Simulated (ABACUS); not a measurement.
# CuO (F-43m) in ABACUS: further runs

One crystal, CuO, is run at these levels: PBE; tasks: relaxation of cell and atoms.

Program: ABACUS 3.10.1. These are calculated values, not measurements. Logs are shortened: lines on timing, memory, paths and dates and some standing lists are left out, and cuts for length are marked.

**1. The crystal as given**

It takes space group F-43m (No. 216, cubic). Conventional cell: a = 4.655 Å, b = 4.655 Å, c = 4.655 Å, α = 90.00°, β = 90.00°, γ = 90.00°. Around Cu (site symmetry -43m) lie 4 O at 2.02 Å. O (site symmetry -43m) is surrounded by 4 Cu at 2.02 Å.

Measurements of this composition are mostly on another form, of space group No. 15.

**2. Relaxation of cell and atoms, PBE, target pressure 10 GPa, at which the enthalpy is minimised**

Contents of INPUT:

```
INPUT_PARAMETERS
suffix              CuO
calculation         cell-relax
basis_type          lcao
pseudo_dir          ./
orbital_dir         ./
symmetry            1
dft_functional      pbe
ecutwfc             100
pseudo_rcut         7
nspin               1
nbands              17
ks_solver           genelpa
smearing_method     fd
smearing_sigma      0.00367493
scf_thr             1e-07
scf_nmax            100
mixing_type         broyden
mixing_beta         0.7
cal_force           1
cal_stress          1
out_mul             1
relax_nmax          60
force_thr_ev        0.005
relax_method        cg
out_stru            1
stress_thr          1
press1              100
press2              100
press3              100
```

Contents of STRU:

```
ATOMIC_SPECIES
Cu 63.5460 Cu.upf
O 15.9990 O.upf

NUMERICAL_ORBITAL
Cu_confined-atom_7au_3s2p2d1f.orb
O_confined-atom_6au_2s2p1d.orb

LATTICE_CONSTANT
1.8897261246

LATTICE_VECTORS
0.0000000000 2.3272527300 2.3272527300
2.3272527300 0.0000000000 2.3272527300
2.3272527300 2.3272527300 0.0000000000

ATOMIC_POSITIONS
Direct

Cu
0.0
1
0.0000000000 0.0000000000 0.0000000000 1 1 1

O
0.0
1
0.2500000000 0.2500000000 0.2500000000 1 1 1
```

Contents of KPT:

```
K_POINTS
0
Gamma
7 7 7 0 0 0
```

Potentials or basis: PseudoDojo NC SR 0.4.1 PBE standard, DZP LCAO (the cutoffs set its grid).

The run is started by

```bash
$ OMP_NUM_THREADS=1 mpirun -np 4 abacus > log
```

running log:

```text
ABACUS v3.10.1

               Atomic-orbital Based Ab-initio Computation at UStc

 ------------------------------------------------------------------------------------

 READING GENERAL INFORMATION
                           global_out_dir = OUT.CuO/
                           global_in_card = INPUT
                               pseudo_dir = ./
                              orbital_dir = ./
                                    DSIZE = 4
                                    GSIZE = 1
[... 5 lines left out ...]

 READING ATOM TYPE 1
                               atom label = Cu
                      L=0, number of zeta = 3
                      L=1, number of zeta = 2
                      L=2, number of zeta = 2
                      L=3, number of zeta = 1
             number of atom for this type = 1

 READING ATOM TYPE 2
                               atom label = O
                      L=0, number of zeta = 2
                      L=1, number of zeta = 2
                      L=2, number of zeta = 1
             number of atom for this type = 1

                        TOTAL ATOM NUMBER = 2
DIRECT COORDINATES
    atom                   x                   y                   z     mag                  vx                  vy                  vz
taud_Cu1            0.0000000000        0.0000000000        0.0000000000  0.0000        0.0000000000        0.0000000000        0.0000000000
taud_O1            0.2500000000        0.2500000000        0.2500000000  0.0000        0.0000000000        0.0000000000        0.0000000000

                          Volume (Bohr^3) = 170.121
                             Volume (A^3) = 25.2093

 Lattice vectors: (Cartesian coordinate: in unit of a_0)
                   +0            +2.32725            +2.32725
             +2.32725                  +0            +2.32725
             +2.32725            +2.32725                  +0
 Reciprocal vectors: (Cartesian coordinate: in unit of 2 pi/a_0)
            -0.214846           +0.214846           +0.214846
            +0.214846           -0.214846           +0.214846
            +0.214846           +0.214846           -0.214846
 The esolver type has been set to : ksdft_lcao

                PAO radial cut off (Bohr) = 7

 Read in pseudopotential file is Cu.upf
                     pseudopotential type = NC
          exchange-correlation functional = PBE
                 nonlocal core correction = 1
                        valence electrons = 19
                                     lmax = 2
                           number of zeta = 4
                     number of projectors = 6
                           L of projector = 0
                           L of projector = 0
                           L of projector = 1
                           L of projector = 1
                           L of projector = 2
                           L of projector = 2
                PAO radial cut off (Bohr) = 7

 Read in pseudopotential file is O.upf
                     pseudopotential type = NC
          exchange-correlation functional = PBE
[... 114 lines left out ...]
                                    ibrav = 2
                       right hand lattice = 1
(for k-lattice: )
                             BRAVAIS TYPE = 2
                     BRAVAIS LATTICE NAME = 02. Cubic I (body-centered)
                                    ibrav = 2
                       right hand lattice = 1
                        ROTATION MATRICES = 48
                               nkstot_ibz = 20
K-POINTS REDUCTION ACCORDING TO SYMMETRY
     IBZ    DIRECT_X    DIRECT_Y    DIRECT_Z  WEIGHT  ibz2bz
       1  0.00000000  0.00000000  0.00000000  0.0029       0
       2  0.14285714  0.14285714  0.14285714  0.0233       1
       3  0.28571429  0.28571429  0.28571429  0.0233       2
       4  0.42857143  0.42857143  0.42857143  0.0233       3
       5  0.14285714  0.14285714  0.00000000  0.0175       8
       6  0.28571429  0.14285714  0.28571429  0.0700       9
[... 12 lines left out ...]
      19 -0.42857143  0.42857143  0.14285714  0.0700      74
      20 -0.28571429  0.42857143  0.28571429  0.0700      75

                               nkstot now = 20
[... K-POINTS DIRECT COORDINATES: 20 rows ...]

           k-point number in this process = 20
       minimum distributed K point number = 20
[... stars of the k points ...]

[... K-POINTS CARTESIAN COORDINATES: 20 rows ...]

[... K-POINTS DIRECT COORDINATES: 20 rows ...]

 SETUP PLANE WAVES FOR WAVE FUNCTIONS
     energy cutoff for wavefunc (unit:Ry) = 100
              fft grid for wave functions = [ 40, 40, 40 ]
                    number of plane waves = 3839
                         number of sticks = 313

 PARALLEL PW FOR WAVE FUNCTIONS
     PROC   COLUMNS(POT)             PW
        1             78            959
        2             78            959
        3             79            963
        4             78            958
 --------------- sum -------------------
        4            313           3839

 SET NONLOCAL PSEUDOPOTENTIAL PROJECTORS
 SET NONLOCAL PSEUDOPOTENTIAL PROJECTORS
 max number of nonlocal projetors among all species is 6

 -------------------------------------------
 STEP OF RELAXATION : 1
 -------------------------------------------

 SETUP SEARCHING RADIUS FOR PROGRAM TO SEARCH ADJACENT ATOMS
                  longest orb rcut (Bohr) = 7
   longest nonlocal projector rcut (Bohr) = 1.78
                     search radius (Bohr) = 17.6
              searching radius is (Bohr)) = 17.6
         searching radius unit is (Bohr)) = 1.89
                         PeriodicBoundary = 1
                        Radius(unit:lat0) = 9.29
                                   glayer = [ 5, 5, 5 ]
                             glayer_minus = [ 4, 4, 4 ]

Find the coordinate range of the input atom(unit:lat0).
                                  min_tau = [ -18.6, -18.6, -18.6 ]
                                  max_tau = [ 19.8, 19.8, 19.8 ]
                                BoxNumber = [ 9, 9, 9 ]

 SETUP EXTENDED REAL SPACE GRID FOR GRID INTEGRATION
                          real space grid = [ 40, 40, 40 ]
                 big cell numbers in grid = [ 8, 8, 8 ]
             meshcell numbers in big cell = [ 5, 5, 5 ]
                        extended fft grid = [ 12, 12, 12 ]
                dimension of extened grid = [ 33, 33, 33 ]
                            UnitCellTotal = 125
              Atom number in sub-FFT-grid = 2
    Local orbitals number in sub-FFT-grid = 39
                                ParaV.nnr = 29598
                                 init_chg = atomic

 LCAO ALGORITHM --------------- ION=   1  ELEC=   1--------------------------------

 Density error is 0.0916437831499
----------------------------------------------------------
     Energy           Rydberg                 eV
----------------------------------------------------------
 E_KohnSham     -411.5554344190      -5599.4989509641
 E_Harris       -425.1898752510      -5785.0050353228
 E_Fermi        0.7625276190         10.3747205001
----------------------------------------------------------
[... 413 lines left out ...]
 Largest gradient in stress is 16.962939 kbar.
 Threshold is 1.000000 kbar.

 Relaxation is not converged yet!
Too many Brent steps, let's do next CG step
DIRECT COORDINATES
    atom                   x                   y                   z     mag                  vx                  vy                  vz
taud_Cu1            0.0000000000        0.0000000000        0.0000000000  0.0000        0.0000000000        0.0000000000        0.0000000000
taud_O1            0.2500000000        0.2500000000        0.2500000000  0.0000        0.0000000000        0.0000000000        0.0000000000

                          Volume (Bohr^3) = 141.784463
                             Volume (A^3) = 21.010265
[... 1373 lines left out ...]
 Largest gradient in stress is 0.996466 kbar.
 Threshold is 1.000000 kbar.

 Relaxation is converged!

 --------------------------------------------
 !FINAL_ETOT_IS -5608.1049407638474804 eV
 --------------------------------------------
```

stdout:

```text
ABACUS v3.10.1

               Atomic-orbital Based Ab-initio Computation at UStc

%%%%%%%%%%%%%%%%%%%%%%%%%%%%%%%%%%%%%%%%%%%%%%%%%%%%%%%%%%%%%%%%%%%%%%%%%%%%%%%%%%%%%%%%%%%%%%%%%%%%%%%%%
 Warning: the number of valence electrons in pseudopotential > 11 for Cu: [Ar] 3d10 4s1
[... 388 lines left out ...]
----------------------------------------------------------------
        99.0035344545         0.0000000000         0.0000000000
         0.0000000000        99.0035344545         0.0000000000
        -0.0000000000         0.0000000000        99.0035344545
----------------------------------------------------------------
 TOTAL-PRESSURE: 99.003534 KBAR

 ETOT DIFF (eV)       : 0.000008
 LARGEST GRAD (eV/A)  : 0.000000
```

Wall time 2.1 min (4 MPI ranks of Intel Xeon Platinum 8259CL at 2.50GHz (Skylake/Cascade Lake), shared host); peak memory 0.44 GiB.

Results:

```
Free energy                                            : -5608.1049 eV
Relaxed volume                                         : 10.94 Å³/atom
Relaxed cell                                           : a = 3.139 Å, b = 3.139 Å, c = 3.139 Å, α = 60.00°, β = 60.00°, γ = 60.00°
Space group after relaxing (to 0.05 Å)                 : F-43m (No. 216)
Energy change on relaxing (the enthalpy is what falls) : -8.3 meV/atom
Ionic steps                                            : 18
Pressure after relaxing                                : 9.9 GPa
Mulliken charges                                       : Cu +0.37; O -0.37 e
```

The path:
```tsv
step	energy change (eV)	largest force (eV/Å)	pressure (GPa)	volume (Å³)
1	0.0000	0.0000	-8.94	25.21
2	0.2085	0.0000	29.82	19.99
3	-0.0553	0.0000	-2.03	23.65
4	-0.0277	0.0000	8.30	22.07
5	0.0573	0.0000	17.85	21.01
6	-0.0487	0.0000	4.37	22.60
7	-0.0441	0.0000	5.38	22.46
8	0.0146	0.0000	13.60	21.45
9	-0.0169	0.0000	9.87	21.88
10	-0.0168	0.0000	9.88	21.87
11	-0.0167	0.0000	9.89	21.87
12	-0.0167	0.0000	9.89	21.87
13	-0.0167	0.0000	9.89	21.87
14	-0.0167	0.0000	9.89	21.87
15	-0.0167	0.0000	9.90	21.87
16	-0.0167	0.0000	9.90	21.87
17	-0.0167	0.0000	9.90	21.87
18	-0.0167	0.0000	9.90	21.87
```

Final structure:
```cif
data_structure
_symmetry_space_group_name_H-M 'P 1'
_symmetry_Int_Tables_number 1
_cell_length_a 3.1391
_cell_length_b 3.1391
_cell_length_c 3.1391
_cell_angle_alpha 60.000
_cell_angle_beta 60.000
_cell_angle_gamma 60.000
_cell_volume 21.87
loop_
_atom_site_label
_atom_site_type_symbol
_atom_site_fract_x
_atom_site_fract_y
_atom_site_fract_z
_atom_site_occupancy
Cu1 Cu 0.00000 0.00000 0.00000 1
O1 O 0.25000 0.25000 0.25000 1
```

Caveat: the atomic orbitals were generated for these runs and aren't a published set; Mulliken charges move with the basis; the basis of atomic orbitals isn't converged, which shifts pressures, moduli and gaps; the run has no spin polarisation.

**3. Relaxation of cell and atoms, PBE, target pressure 20 GPa, at which the enthalpy is minimised**

INPUT, as its differences from that of step 2:

```diff
@@ -27,4 +27,4 @@
 stress_thr          1
-press1              100
-press2              100
-press3              100
+press1              200
+press2              200
+press3              200
```

STRU is that of step 2.

KPT is that of step 2.

Potentials or basis: PseudoDojo NC SR 0.4.1 PBE standard, DZP LCAO (the cutoffs set its grid).

The run is started by

```bash
$ OMP_NUM_THREADS=1 mpirun -np 4 abacus > log
```

Wall time 2.1 min (4 MPI ranks of Intel Xeon Platinum 8259CL at 2.50GHz (Skylake/Cascade Lake), shared host); peak memory 0.44 GiB.

The run converged. Its results:

| Item | Value |
| --- | --- |
| Free energy | -5608.0075 eV |
| Relaxed volume | 10.41 Å³/atom |
| Relaxed cell | a = 3.088 Å, b = 3.088 Å, c = 3.088 Å, α = 60.00°, β = 60.00°, γ = 60.00° |
| Space group after relaxing (to 0.05 Å) | F-43m (No. 216) |
| Energy change on relaxing (the enthalpy is what falls) | +40.4 meV/atom |
| Ionic steps | 12 |
| Pressure after relaxing | 19.9 GPa |
| Mulliken charges | Cu +0.34; O -0.34 e |

Step by step:
```
step  energy change (eV)  largest force (eV/Å)  pressure (GPa)  volume (Å³)
   1              0.0000                0.0000           -8.94        25.21
   2              0.9700                0.0000           74.89        17.54
   3             -0.0576                0.0000           -0.27        23.34
   4              0.0271                0.0000           14.92        21.31
   5              0.3405                0.0000           38.74        19.36
   6             -0.0501                0.0000            4.02        22.65
   7             -0.0339                0.0000            7.30        22.20
   8             -0.0339                0.0000            7.30        22.20
   9             -0.0339                0.0000            7.30        22.20
  10              0.2855                0.0000           35.14        19.60
  11              0.0692                0.0000           18.91        20.91
  12              0.0808                0.0000           19.92        20.81
```

Final structure:
```
Cu O
1.0
     0.00000    2.18324    2.18324
     2.18324    0.00000    2.18324
     2.18324    2.18324    0.00000
Cu O
1 1
Direct
  0.00000 0.00000 0.00000
  0.25000 0.25000 0.25000
```

Caveat: the atomic orbitals were generated for these runs and aren't a published set; the volume moved by over 15 %; Mulliken charges move with the basis; the basis of atomic orbitals isn't converged, which shifts pressures, moduli and gaps; the run has no spin polarisation.

**4. Relaxation of cell and atoms, PBE, target pressure 30 GPa, at which the enthalpy is minimised**

INPUT, as its differences from that of step 3:

```diff
@@ -27,4 +27,4 @@
 stress_thr          1
-press1              200
-press2              200
-press3              200
+press1              300
+press2              300
+press3              300
```

STRU is that of step 3.

KPT is that of step 3.

The run is started by

```bash
$ OMP_NUM_THREADS=1 mpirun -np 4 abacus > log
```

Run time: 4.6 min. Hardware: 4 MPI ranks of Intel Xeon Platinum 8259CL at 2.50GHz (Skylake/Cascade Lake), shared host; peak memory 0.44 GiB.

Results (log left out):

```yaml
Free_energy: -5607.8784 eV
Relaxed_volume: 9.99 Å³/atom
Relaxed_cell: a = 3.046 Å, b = 3.046 Å, c = 3.046 Å, α = 60.00°, β = 60.00°, γ = 60.00°
Space_group_after_relaxing_to_0.05_Å: F-43m (No. 216)
Energy_change_on_relaxing_the_enthalpy_is_what_falls: +104.9 meV/atom
Ionic_steps: 34
Pressure_after_relaxing: 29.9 GPa
Mulliken_charges: Cu +0.31; O -0.31 e
```

Step by step:
| step | energy change (eV) | largest force (eV/Å) | pressure (GPa) | volume (Å³) |
| --- | --- | --- | --- | --- |
| 1 | 0.0000 | 0.0000 | -8.94 | 25.21 |
| 2 | 2.4959 | 0.0000 | 151.88 | 15.31 |
| 3 | -0.0558 | 0.0000 | 2.00 | 22.96 |
| 4 | 0.0822 | 0.0000 | 20.04 | 20.80 |
| 5 | 0.8065 | 0.0000 | 66.04 | 17.92 |
| 6 | -0.0567 | 0.0000 | -1.23 | 23.51 |
| 7 | -0.0419 | 0.0000 | 5.82 | 22.40 |
| 8 | -0.0419 | 0.0000 | 5.82 | 22.40 |
| 9 | -0.0419 | 0.0000 | 5.82 | 22.40 |
| 10 | 0.9263 | 0.0000 | 72.55 | 17.64 |
| 11 | 0.1517 | 0.0000 | 25.68 | 20.31 |
| 12 | 0.2021 | 0.0000 | 29.37 | 20.02 |
| 13 | 0.2025 | 0.0000 | 29.40 | 20.02 |
| 14 | 0.2038 | 0.0000 | 29.49 | 20.01 |
| 15 | 0.2038 | 0.0000 | 29.49 | 20.01 |
| 16 | 0.2038 | 0.0000 | 29.50 | 20.01 |
| 17 | 0.2039 | 0.0000 | 29.50 | 20.01 |
| 18 | 0.2040 | 0.0000 | 29.50 | 20.01 |
| 19 | 0.2040 | 0.0000 | 29.51 | 20.01 |
| 20 | 0.2041 | 0.0000 | 29.52 | 20.01 |
| 21 | 0.2042 | 0.0000 | 29.52 | 20.01 |
| 22 | 0.2044 | 0.0000 | 29.54 | 20.01 |
| 23 | 0.2045 | 0.0000 | 29.55 | 20.01 |
| 24 | 0.2049 | 0.0000 | 29.57 | 20.00 |
| 25 | 0.2050 | 0.0000 | 29.58 | 20.00 |
| 26 | 0.2055 | 0.0000 | 29.61 | 20.00 |
| 27 | 0.2057 | 0.0000 | 29.63 | 20.00 |
| 28 | 0.2063 | 0.0000 | 29.67 | 20.00 |
| 29 | 0.2066 | 0.0000 | 29.69 | 20.00 |
| 30 | 0.2074 | 0.0000 | 29.75 | 19.99 |
| 31 | 0.2078 | 0.0000 | 29.77 | 19.99 |
| 32 | 0.2087 | 0.0000 | 29.84 | 19.98 |
| 33 | 0.2090 | 0.0000 | 29.86 | 19.98 |
| 34 | 0.2098 | 0.0000 | 29.92 | 19.98 |

Final structure:
```
Cu O
1.0
     0.00000    2.15363    2.15363
     2.15363    0.00000    2.15363
     2.15363    2.15363    0.00000
Cu O
1 1
Direct
  0.00000 0.00000 0.00000
  0.25000 0.25000 0.25000
```

Caveat: the atomic orbitals were generated for these runs and aren't a published set; the volume moved by over 15 %; Mulliken charges move with the basis; the basis of atomic orbitals isn't converged, which shifts pressures, moduli and gaps; the run has no spin polarisation.

**5. The runs side by side**

```tsv
cell	pressure (GPa)
relaxed to 10 GPa	9.9
relaxed to 20 GPa	19.9
relaxed to 30 GPa	29.9
```

Alike in all rows: task relaxation of cell and atoms; level PBE; potentials or basis PseudoDojo NC SR 0.4.1 PBE standard, DZP LCAO (the cutoffs set its grid); no spin polarisation; k mesh 7 × 7 × 7; cutoff (eV) 1361; smearing fermi-dirac 0.05 eV.

Caveats: the atomic orbitals were generated for these runs and aren't a published set; the basis of atomic orbitals isn't converged, which shifts pressures, moduli and gaps; the run has no spin polarisation; the volume moved by over 15 % (some runs).

Total energies depend on the potentials used, so only differences within one code and one set of settings carry meaning.
